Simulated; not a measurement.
The calculation used DFT PBE, scalar-relativistic, plane waves, PAW. All cells share a 420 eV cutoff and Γ-centred k meshes spaced at most about 0.3 Å⁻¹ (about 0.25 or finer for metals, 2π included). No spin polarisation.

Temperature and zero-point effects are left out.

Compare these two cells of In3BiS3, each relaxed at this level.

A.

Space group Pm-3m (No. 221). a = 5.808 Å, b = 5.808 Å, c = 5.808 Å, α = 90.00°, β = 90.00°, γ = 90.00°
```
atom  site  symmetry       x       y       z
  In    3c    4/mm.m  0.5000  0.5000  0.0000
  Bi    1a      m-3m  0.0000  0.0000  0.0000
   S    3d    4/mm.m  0.0000  0.5000  0.0000
```

B.

Space group Pm-3m (No. 221). a = 5.729 Å, b = 5.729 Å, c = 5.729 Å, α = 90.00°, β = 90.00°, γ = 90.00°
```
atom  site  symmetry       x       y       z
  In    3c    4/mm.m  0.5000  0.5000  0.0000
  Bi    1b      m-3m  0.5000  0.5000  0.5000
   S    3d    4/mm.m  0.5000  0.0000  0.0000
```

Question: Which form is favoured at zero pressure, and by what margin per atom?

Answer: A is lower, by 189 meV/atom. A has space group Pm-3m (No. 221), 28.0 Å³/atom and no gap on its mesh; B has space group Pm-3m (No. 221), 26.9 Å³/atom and no gap. Counting S atoms around Bi and In (those within 1.25 times the shortest such distance or 1.15 times the sum of covalent radii, 1.27 where that leaves under three; the shortest distance is added where it exceeds 1.18 times the sum of covalent radii), A has In 4, Bi 6 and B has In 4, Bi 12 from 4.1 Å. The lower one is the more open, so pressure narrows the difference. In A, In has 4 S at 2.90 Å; around Bi lie 6 S at 2.90 Å; S is surrounded by 2 Bi at 2.90 Å and 4 In at 2.90 Å. In B, In has 2 Bi at 2.86 Å and 4 S at 2.86 Å; Bi is surrounded by 6 In at 2.86 Å; around S lie 4 In at 2.86 Å. Both come from invented guesses.

These runs have no spin–orbit coupling, which can matter for Bi. Cells relaxed within their symmetry can be saddle points.
